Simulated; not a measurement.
Trial structure of Pd3PtS8, not yet relaxed:

```yaml
crystal:
  lattice:
    - [7.14876, 0.00000, 0.00000]
    - [-3.57438, 6.19101, 0.00000]
    - [0.00000, 0.00000, 5.63750]
  atoms:
    - { symbol: Pd, position: [0.50000, 0.50000, 0.00000] }
    - { symbol: Pd, position: [0.50000, 0.00000, 0.00000] }
    - { symbol: Pd, position: [0.00000, 0.50000, 0.00000] }
    - { symbol: Pt, position: [0.00000, 0.00000, 0.00000] }
    - { symbol: S, position: [0.83333, 0.66667, 0.77966] }
    - { symbol: S, position: [0.83333, 0.16667, 0.77966] }
    - { symbol: S, position: [0.33333, 0.66667, 0.77966] }
    - { symbol: S, position: [0.33333, 0.16667, 0.77966] }
    - { symbol: S, position: [0.66667, 0.83333, 0.22034] }
    - { symbol: S, position: [0.66667, 0.33333, 0.22034] }
    - { symbol: S, position: [0.16667, 0.83333, 0.22034] }
    - { symbol: S, position: [0.16667, 0.33333, 0.22034] }
```

The calculation used an electronic-structure code, DFT PBE, scalar-relativistic, plane waves, PAW. Settings: cutoff 420 eV, Γ-centred mesh 3×3×4 on the computed 12-atom cell, Gaussian smearing of 0.10 eV; no spin polarisation.

Energies over the elements count from the elements' standard structures at the same level, with no fitted energy shifts.

Problem. What does a single point on this coarse mesh give?

Solution. The pressure is -0.8 GPa (the mean over three directions, positive in compression), the largest force is 0.18 eV/Å, and the energy is −0.23 eV/atom against the elements. The shortest distance is 2.41 Å.

Problem. How much does it gain on relaxing, and where does it end?

Solution. Relaxing gains under 0.03 eV/atom in 14 ionic steps and ends at −0.231 eV/atom on the finer mesh. The symmetry stays P-3m1 (No. 164). The volume per atom grows by 12.9 %, from 20.8 to 23.5 Å³. The shortest distance goes from 2.41 Å (Pd–S and Pt–S) to 2.40 Å (Pt–S). The ratio c/a of the conventional cell changes by a factor of 1.14. Conventional cell: a = 7.123 Å, c = 6.413 Å. Pd is surrounded by 6 S at 2.40 Å; Pt has 6 S at 2.40 Å; around S on a site of symmetry m lie 1 Pt at 2.40 Å and 2 Pd at 2.40 Å; 1 more site not described.

The last run used a 6×6×4 mesh (in the run's order of axes) for its 12-atom cell and Gaussian smearing of 0.02 eV. No dispersion correction is applied, so the spacing and binding between layers, chains or molecules are poorly described. Spin–orbit coupling, which can matter for Pt, is left out. The reference form of S is held partly by dispersion forces, which this level lacks. The relaxation can't lower the symmetry of the start. A structure relaxed within its symmetry needn't be a true minimum.

Wall times with 12 atoms in the input, where recorded: PBE single point, 9.6 s; PBE cell relaxation (2 runs), 55 s to 7.2 min each. They ran on one thread of Intel Xeon Platinum 8488C (Sapphire Rapids). Launch command: `dft run input.yaml --threads 1 --pin off --max-ram 2560MiB --backend cpu --events-out ev --progress --plain --runs-dir out`. This isn't a like-for-like benchmark. The hosts were shared, and the program was a development build.
